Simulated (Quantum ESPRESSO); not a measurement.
# NaCr (Pm-3m) in Quantum ESPRESSO: single point with PBEsol

Aim: the single point of NaCr with PBEsol.

Program: Quantum ESPRESSO 7.5. These are calculated values, not measurements. Logs are shortened: lines on timing, memory, paths and dates and some standing lists are left out, and cuts for length are marked.

**1. Starting point**

The structure is cubic, space group Pm-3m (No. 221). Conventional cell: a = 3.264 Å, b = 3.264 Å, c = 3.264 Å, α = 90.00°, β = 90.00°, γ = 90.00°. Na (site symmetry m-3m) has 8 Cr at 2.83 Å as nearest neighbours. Cr (site symmetry m-3m) is surrounded by 8 Na at 2.83 Å.

The cell was built by a generator and needn't be a form met in nature.

**2. Single point, PBEsol, collinear spin, random start**

run.py reads:

```python
import numpy as np
from ase.calculators.espresso import Espresso, EspressoProfile
from ase.io import read

atoms = read('NaCr.cif')
atoms.set_initial_magnetic_moments([0.0, 2.0])

input_data = {
    'control': {'calculation': 'scf', 'prefix': 'pwscf', 'outdir': './tmp', 'tprnfor': True, 'tstress': True, 'disk_io': 'nowf'},
    'system': {'ecutwfc': 45.0, 'ecutrho': 360.0, 'nbnd': 21, 'occupations': 'smearing', 'smearing': 'mp', 'degauss': 0.00734986, 'nspin': 2, 'nosym': True},
    'electrons': {'conv_thr': 4e-10, 'electron_maxstep': 120, 'mixing_beta': 0.3, 'mixing_ndim': 2},
}
pseudopotentials = {'Na': 'na_pbesol_v1.5.uspp.F.UPF', 'Cr': 'cr_pbesol_v1.5.uspp.F.UPF'}
profile = EspressoProfile(command='pw.x', pseudo_dir='pseudo')
dft = Espresso(profile=profile, input_data=input_data, pseudopotentials=pseudopotentials, kpts=(8, 8, 8), koffset=(0, 0, 0))
atoms.calc = dft

print(f'energy {atoms.get_potential_energy():.8f} eV')
print('forces (eV/A)')
print(np.round(atoms.get_forces(), 6))
print('stress (eV/A^3, Voigt)')
print(np.round(atoms.get_stress(), 8))
print(f'Fermi level {dft.get_fermi_level():.4f} eV')
```

NaCr.cif reads:

```cif
data_NaCr
_cell_length_a 3.26383263
_cell_length_b 3.26383263
_cell_length_c 3.26383263
_cell_angle_alpha 90.00000000
_cell_angle_beta 90.00000000
_cell_angle_gamma 90.00000000
_space_group_name_H-M_alt 'P1'
_space_group_name_Hall 'P 1'
_space_group_IT_number 1
loop_
_space_group_symop_operation_xyz
'x,y,z'
loop_
_atom_site_label
_atom_site_type_symbol
_atom_site_symmetry_multiplicity
_atom_site_Wyckoff_symbol
_atom_site_fract_x
_atom_site_fract_y
_atom_site_fract_z
_atom_site_occupancy
Na1 Na 1 a 0.5000000000 0.5000000000 0.5000000000 1
Cr1 Cr 1 a 0.0000000000 0.0000000000 0.0000000000 1
```

Potentials or basis: GBRV 1.5 PBEsol.

The run is started by

```sh
$ OMP_NUM_THREADS=1 python run.py
```

Output:

```text
energy -3678.08142065 eV
forces (eV/A)
[[ 0.  0. -0.]
 [-0. -0.  0.]]
stress (eV/A^3, Voigt)
[-0.08325578 -0.08325578 -0.08325578 -0.          0.          0.        ]
Fermi level 8.8681 eV
```

espresso.pwi:

```text
&CONTROL
   calculation      = 'scf'
   tstress          = .true.
   tprnfor          = .true.
   outdir           = './tmp'
   prefix           = 'pwscf'
   disk_io          = 'nowf'
   pseudo_dir       = 'pseudo'
/
&SYSTEM
   nbnd             = 21
   ecutwfc          = 45.0
   ecutrho          = 360.0
   nosym            = .true.
   occupations      = 'smearing'
   degauss          = 0.00734986
   smearing         = 'mp'
   nspin            = 2
   starting_magnetization(1) = 0.0
   starting_magnetization(2) = 2.0
   ntyp             = 2
   nat              = 2
   ibrav            = 0
/
&ELECTRONS
   electron_maxstep = 120
   conv_thr         = 4e-10
   mixing_beta      = 0.3
   mixing_ndim      = 2
/
&IONS
/
&CELL
/
&FCP
/
&RISM
/
ATOMIC_SPECIES
Na  22.98976928 na_pbesol_v1.5.uspp.F.UPF
Cr  51.9961 cr_pbesol_v1.5.uspp.F.UPF

K_POINTS automatic
8 8 8  0 0 0

CELL_PARAMETERS angstrom
3.26383263000000 0.00000000000000 0.00000000000000
0.00000000000000 3.26383263000000 0.00000000000000
0.00000000000000 0.00000000000000 3.26383263000000

ATOMIC_POSITIONS angstrom
Na  1.6319163150 1.6319163150 1.6319163150  
Cr  0.0000000000 0.0000000000 0.0000000000
```

espresso.pwo:

```text
This program is part of the open-source Quantum ESPRESSO suite
     for quantum simulation of materials; please cite
         "P. Giannozzi et al., J. Phys.:Condens. Matter 21 395502 (2009);
         "P. Giannozzi et al., J. Phys.:Condens. Matter 29 465901 (2017);
         "P. Giannozzi et al., J. Chem. Phys. 152 154105 (2020);
     in publications or presentations arising from this work. More details at

Warning: card &CELL ignored
Warning: card &FCP ignored
Warning: card &RISM ignored

     G-vector sticks info
     --------------------
     sticks:   dense  smooth     PW     G-vecs:    dense   smooth      PW
     Sum        1093     553    177                27081     9627    1743

     Using Slab Decomposition

     bravais-lattice index     =            0
     lattice parameter (alat)  =       6.1677  a.u.
     unit-cell volume          =     234.6282 (a.u.)^3
     number of atoms/cell      =            2
     number of atomic types    =            2
     number of electrons       =        23.00
     number of Kohn-Sham states=           21
     kinetic-energy cutoff     =      45.0000  Ry
     charge density cutoff     =     360.0000  Ry
     scf convergence threshold =      4.0E-10
     mixing beta               =       0.3000
     number of iterations used =            2  plain     mixing
     Exchange-correlation= SLA  PW   PSX  PSC
                           (   1   4  10   8   0   0   0)

     celldm(1)=   6.167750  celldm(2)=   0.000000  celldm(3)=   0.000000
     celldm(4)=   0.000000  celldm(5)=   0.000000  celldm(6)=   0.000000

     crystal axes: (cart. coord. in units of alat)
               a(1) = (   1.000000   0.000000   0.000000 )
               a(2) = (   0.000000   1.000000   0.000000 )
               a(3) = (   0.000000   0.000000   1.000000 )

     reciprocal axes: (cart. coord. in units 2 pi/alat)
               b(1) = (  1.000000  0.000000  0.000000 )
               b(2) = (  0.000000  1.000000  0.000000 )
               b(3) = (  0.000000  0.000000  1.000000 )

     PseudoPot. # 1 for Na read from file:
     na_pbesol_v1.5.uspp.F.UPF
     Pseudo is Ultrasoft, Zval =  9.0
     Generated by new atomic code, or converted to UPF format
     Using radial grid of  819 points,  5 beta functions with:
                l(1) =   0
                l(2) =   0
                l(3) =   1
                l(4) =   1
                l(5) =   2
     Q(r) pseudized with  8 coefficients,  rinner =    1.250   1.250   1.250
                                                       1.250   1.250

     PseudoPot. # 2 for Cr read from file:
     cr_pbesol_v1.5.uspp.F.UPF
     Pseudo is Ultrasoft + core correction, Zval = 14.0
     Generated by new atomic code, or converted to UPF format
     Using radial grid of  857 points,  6 beta functions with:
                l(1) =   0
                l(2) =   0
                l(3) =   1
                l(4) =   1
                l(5) =   2
                l(6) =   2
     Q(r) pseudized with  8 coefficients,  rinner =    0.950   0.950   0.950
                                                       0.950   0.950

     atomic species   valence    mass     pseudopotential
     Na                9.00    22.98977     Na( 1.00)
     Cr               14.00    51.99610     Cr( 1.00)

     Starting magnetic structure
     atomic species   magnetization
     Na              0.000
     Cr              0.143

     No symmetry found

   Cartesian axes

     site n.     atom                  positions (alat units)
         1        Na     tau(   1) = (   0.5000000   0.5000000   0.5000000  )
         2        Cr     tau(   2) = (   0.0000000   0.0000000   0.0000000  )

     number of k points=   260  Methfessel-Paxton smearing, width (Ry)=  0.0073

     Number of k-points >= 100: set verbosity='high' to print them.

     Dense  grid:    27081 G-vectors     FFT dimensions: (  40,  40,  40)

     Smooth grid:     9627 G-vectors     FFT dimensions: (  27,  27,  27)

     Check: negative core charge=   -0.000007
     Generating pointlists ...
     new r_m :   0.3572 (alat units)  2.2033 (a.u.) for type    1
     new r_m :   0.3572 (alat units)  2.2033 (a.u.) for type    2

     Initial potential from superposition of free atoms

     starting charge      21.9936, renormalised to      23.0000

     negative rho (up, down):  6.215E-04 4.647E-04
     Starting wfcs are   15 randomized atomic wfcs +    6 random wfcs

     Self-consistent Calculation

     iteration #  1     ecut=    45.00 Ry     beta= 0.30
     Davidson diagonalization with overlap
     ethr =  1.00E-02,  avg # of iterations =  5.7

     negative rho (up, down):  5.477E-04 6.746E-04

     total energy              =    -270.08218018 Ry
     estimated scf accuracy    <       1.11750420 Ry

     total magnetization       =     1.99 Bohr mag/cell
     absolute magnetization    =     1.99 Bohr mag/cell

     iteration #  2     ecut=    45.00 Ry     beta= 0.30
     Davidson diagonalization with overlap
     ethr =  4.86E-03,  avg # of iterations =  1.9

     negative rho (up, down):  2.947E-04 7.620E-04

     total energy              =    -270.23522779 Ry
     estimated scf accuracy    <       0.58801571 Ry

     total magnetization       =     3.88 Bohr mag/cell
     absolute magnetization    =     3.88 Bohr mag/cell

     iteration #  3     ecut=    45.00 Ry     beta= 0.30
     Davidson diagonalization with overlap
     ethr =  2.56E-03,  avg # of iterations =  1.0

     negative rho (up, down):  0.000E+00 1.721E-03

     total energy              =    -270.29693034 Ry
     estimated scf accuracy    <       0.05523985 Ry

     total magnetization       =     3.57 Bohr mag/cell
     absolute magnetization    =     3.57 Bohr mag/cell

     iteration #  4     ecut=    45.00 Ry     beta= 0.30
     Davidson diagonalization with overlap
     ethr =  2.40E-04,  avg # of iterations =  2.1

     negative rho (up, down):  0.000E+00 2.721E-03

     total energy              =    -270.31980724 Ry
     estimated scf accuracy    <       0.02556324 Ry

     total magnetization       =     4.20 Bohr mag/cell
     absolute magnetization    =     4.20 Bohr mag/cell

     iteration #  5     ecut=    45.00 Ry     beta= 0.30
     Davidson diagonalization with overlap
     ethr =  1.11E-04,  avg # of iterations =  1.4

     negative rho (up, down):  0.000E+00 4.168E-03

     total energy              =    -270.33096085 Ry
     estimated scf accuracy    <       0.01109921 Ry

     total magnetization       =     4.32 Bohr mag/cell
     absolute magnetization    =     4.32 Bohr mag/cell

     iteration #  6     ecut=    45.00 Ry     beta= 0.30
     Davidson diagonalization with overlap
     ethr =  4.83E-05,  avg # of iterations =  1.9

     negative rho (up, down):  0.000E+00 4.722E-03

     total energy              =    -270.33355937 Ry
     estimated scf accuracy    <       0.00332117 Ry

     total magnetization       =     4.48 Bohr mag/cell
     absolute magnetization    =     4.48 Bohr mag/cell
[... 79 lines left out ...]
     total energy              =    -270.33402185 Ry
     estimated scf accuracy    <       0.00000006 Ry

     total magnetization       =     4.55 Bohr mag/cell
     absolute magnetization    =     4.56 Bohr mag/cell

     iteration # 14     ecut=    45.00 Ry     beta= 0.30
     Davidson diagonalization with overlap
     ethr =  2.41E-10,  avg # of iterations =  1.6

     negative rho (up, down):  0.000E+00 4.675E-03

     total energy              =    -270.33402187 Ry
     estimated scf accuracy    <          5.9E-09 Ry

     total magnetization       =     4.56 Bohr mag/cell
     absolute magnetization    =     4.56 Bohr mag/cell

     iteration # 15     ecut=    45.00 Ry     beta= 0.30
     Davidson diagonalization with overlap
     ethr =  2.57E-11,  avg # of iterations =  1.5

     negative rho (up, down):  0.000E+00 4.675E-03

     total energy              =    -270.33402187 Ry
     estimated scf accuracy    <          1.1E-09 Ry

     total magnetization       =     4.56 Bohr mag/cell
     absolute magnetization    =     4.56 Bohr mag/cell

     iteration # 16     ecut=    45.00 Ry     beta= 0.30
     Davidson diagonalization with overlap
     ethr =  4.82E-12,  avg # of iterations =  2.0

     negative rho (up, down):  0.000E+00 4.675E-03

     total energy              =    -270.33402188 Ry
     estimated scf accuracy    <          5.5E-10 Ry

     total magnetization       =     4.56 Bohr mag/cell
     absolute magnetization    =     4.56 Bohr mag/cell

     iteration # 17     ecut=    45.00 Ry     beta= 0.30
     Davidson diagonalization with overlap
     ethr =  2.38E-12,  avg # of iterations =  1.9

     negative rho (up, down):  0.000E+00 4.675E-03

     Magnetic moment per site  (integrated on atomic sphere of radius R)
     atom   1 (R=0.357)  charge=  8.4427  magn=  0.0690
     atom   2 (R=0.357)  charge= 12.6054  magn=  3.9114

     End of self-consistent calculation

     Number of k-points >= 100: set verbosity='high' to print the bands.

     the Fermi energy is     8.8681 ev

!    total energy              =    -270.33402188 Ry
     estimated scf accuracy    <          1.3E-10 Ry
     smearing contrib. (-TS)   =      -0.00001490 Ry
     internal energy E=F+TS    =    -270.33400697 Ry

     The total energy is F=E-TS. E is the sum of the following terms:
     one-electron contribution =    -159.77447946 Ry
     hartree contribution      =      86.23761915 Ry
     xc contribution           =     -36.60594236 Ry
     ewald contribution        =    -160.19120430 Ry

     total magnetization       =     4.56 Bohr mag/cell
     absolute magnetization    =     4.56 Bohr mag/cell

     convergence has been achieved in  17 iterations

     negative rho (up, down):  0.000E+00 4.675E-03

     Forces acting on atoms (cartesian axes, Ry/au):

     atom    1 type  1   force =     0.00000000    0.00000000   -0.00000001
     atom    2 type  2   force =    -0.00000000   -0.00000000    0.00000001

     Total force =     0.000000     Total SCF correction =     0.000000
     SCF correction compared to forces is large: reduce conv_thr to get better values

     Computing stress (Cartesian axis) and pressure

     negative rho (up, down):  0.000E+00 4.675E-03
          total   stress  (Ry/bohr**3)                   (kbar)     P=      133.39
   0.00090677  -0.00000000  -0.00000000          133.39       -0.00       -0.00
  -0.00000000   0.00090677   0.00000000           -0.00      133.39        0.00
  -0.00000000   0.00000000   0.00090677           -0.00        0.00      133.39

=------------------------------------------------------------------------------=
   JOB DONE.
=------------------------------------------------------------------------------=
```

It took 5 min on 1 thread of Intel Xeon Platinum 8259CL at 2.50GHz (Skylake/Cascade Lake), shared host; peak memory 0.33 GiB.

What came out:

| Quantity | Value |
| --- | --- |
| Free energy | -3678.0817 eV |
| Pressure | 13.3 GPa |
| Band gap on the k mesh | none (metal or under the smearing width) |
| Net moment | 4.56 μB per cell |
| Absolute moment | 4.56 μB per cell |
| Site moments | Na +0.07; Cr +3.91 μB |
| Valence electrons inside the program's atomic spheres | Na 8.44; Cr 12.61 |

Levels at points of the mesh, in eV from the Fermi level:
Spin up:
```
              k point  band 10  band 11  band 12  band 13  band 14  band 15  band 16  band 17  band 18  band 19
   (0.00, 0.00, 0.00)    -2.31    -2.31    -0.68    -0.68    -0.68     7.54     7.54     7.54     9.11     9.11
  (0.00, 0.00, -0.50)    -2.14    -1.99    -1.19    -1.19    -0.62     0.45     9.26     9.66     9.66    13.46
  (0.00, -0.50, 0.00)    -2.14    -1.99    -1.19    -1.19    -0.62     0.45     9.26     9.66     9.66    13.46
 (0.00, -0.50, -0.50)    -2.33    -1.16    -1.16    -0.17     0.43     0.43     2.24     5.98    14.03    14.03
  (-0.50, 0.00, 0.00)    -2.14    -1.99    -1.19    -1.19    -0.62     0.45     9.26     9.66     9.66    13.46
 (-0.50, 0.00, -0.50)    -2.33    -1.16    -1.16    -0.17     0.43     0.43     2.24     5.98    14.03    14.03
 (-0.50, -0.50, 0.00)    -2.33    -1.16    -1.16    -0.17     0.43     0.43     2.24     5.98    14.03    14.03
(-0.50, -0.50, -0.50)    -2.18    -2.18    -0.14    -0.14     2.70     2.70     2.70     6.63     7.44     7.44
```
Spin down:
```
              k point  band 6  band 7  band 8  band 9  band 10  band 11  band 12  band 13
   (0.00, 0.00, 0.00)  -23.47  -23.47  -23.47   -5.09     0.58     0.58     3.02     3.02
  (0.00, 0.00, -0.50)  -23.56  -23.46  -23.46   -2.05    -1.20     1.13     2.28     2.28
  (0.00, -0.50, 0.00)  -23.56  -23.46  -23.46   -2.05    -1.20     1.13     2.28     2.28
 (0.00, -0.50, -0.50)  -23.55  -23.55  -23.45   -0.20     0.21     1.56     1.56     2.34
  (-0.50, 0.00, 0.00)  -23.56  -23.46  -23.46   -2.05    -1.20     1.13     2.28     2.28
 (-0.50, 0.00, -0.50)  -23.55  -23.55  -23.45   -0.20     0.21     1.56     1.56     2.34
 (-0.50, -0.50, 0.00)  -23.55  -23.55  -23.45   -0.20     0.21     1.56     1.56     2.34
(-0.50, -0.50, -0.50)  -23.54  -23.54  -23.54    0.59     0.59     0.59     3.49     3.49
```
